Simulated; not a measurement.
**Energy ranking of CaAlO4 structures**

All numbers below come from DFT PBE, scalar-relativistic, plane waves, PAW. All cells share a 420 eV cutoff and Γ-centred k meshes spaced at most about 0.3 Å⁻¹ (about 0.25 or finer for metals, 2π included). Spin is collinear in cells that carry moments; the others ran without spin or lost their moments.

The zero of energy is the elements' standard structures at the same level (O₂ as a molecule); no fitted shifts are applied.

These are static total energies at zero pressure. Larger cells and other orderings weren't all tried, so the list isn't exhaustive. A magnetic state wasn't ruled out in cells without spin, among them F-43m. The magnetic state reached may not be the lowest.

Invented guesses were relaxed alike, and ends that match in structure, energy and magnetic state were merged. ΔE counts from the first row. Coordination counts O atoms around Al and Ca (those within 1.25 times the shortest such distance or 1.15 times the sum of covalent radii; the shortest distance is added where it is long for a bond). The ends were matched against large subsets of the Crystallography Open Database and the Materials Project, so a missing match doesn't prove that a structure is unreported.

```
#          reached from  type and space group  atoms  Å³/atom             coordination  ΔE (meV/atom)  gap on mesh (eV)           moments  in databases
1   KLaF4 type (P4/mmm)      P4/mmm (No. 123)      6     10.7               Ca 8, Al 8              0              0.00              none      no match
2  NaHoF4 type (P4/mmm)      P4/mmm (No. 123)      6     11.2               Ca 8, Al 8             26              0.00  parallel, 0.7 μB      no match
3           random cell       P-43m (No. 215)      6     16.4               Ca 4, Al 4             40              0.00  parallel, 0.6 μB      no match
4  SmInCu4 type (F-43m)       F-43m (No. 216)      6     11.2  Ca 12, Al 12 from 2.7 Å           1727              0.00              none      no match
```

The lowest: Space group P4/mmm (No. 123), tetragonal, a = 3.326 Å, c = 5.816 Å. Around Ca lie 8 O at 2.36 Å; around Al lie 8 O at 2.07 Å; around O lie 2 Al at 2.07 Å, 5 O at 2.35–2.46 Å and 2 Ca at 2.36 Å. Its energy over the elements is −1.56 eV/atom. A negative formation energy is needed for stability but isn't enough: competing phases decide. An observed structure of this formula, if there is one, may be missing.

```cif
data_structure
_symmetry_space_group_name_H-M 'P 1'
_symmetry_Int_Tables_number 1
_cell_length_a 3.3258
_cell_length_b 3.3258
_cell_length_c 5.8159
_cell_angle_alpha 90.000
_cell_angle_beta 90.000
_cell_angle_gamma 90.000
_cell_volume 64.33
loop_
_atom_site_label
_atom_site_type_symbol
_atom_site_fract_x
_atom_site_fract_y
_atom_site_fract_z
_atom_site_occupancy
Ca1 Ca 0.00000 0.00000 0.00000 1
Al1 Al 0.50000 0.50000 0.50000 1
O1 O 0.50000 0.00000 0.71141 1
O2 O 0.00000 0.50000 0.28859 1
O3 O 0.50000 0.00000 0.28859 1
O4 O 0.00000 0.50000 0.71141 1
```

The second: Space group P4/mmm (No. 123), tetragonal, a = 3.632 Å, c = 5.075 Å. Ca has 8 O at 2.36 Å; Al has 8 O at 2.08 Å; O has 1 O at 2.05 Å, 2 Al at 2.08 Å, 2 Ca at 2.36 Å and 4 O at 2.57 Å. Counting O atoms around Al and Ca, the first and the second both have Ca 8, Al 8. Cells relaxed within their symmetry can be saddle points. Some structure types and database cells were kept out of the candidates from the start, so a known form may be missing.
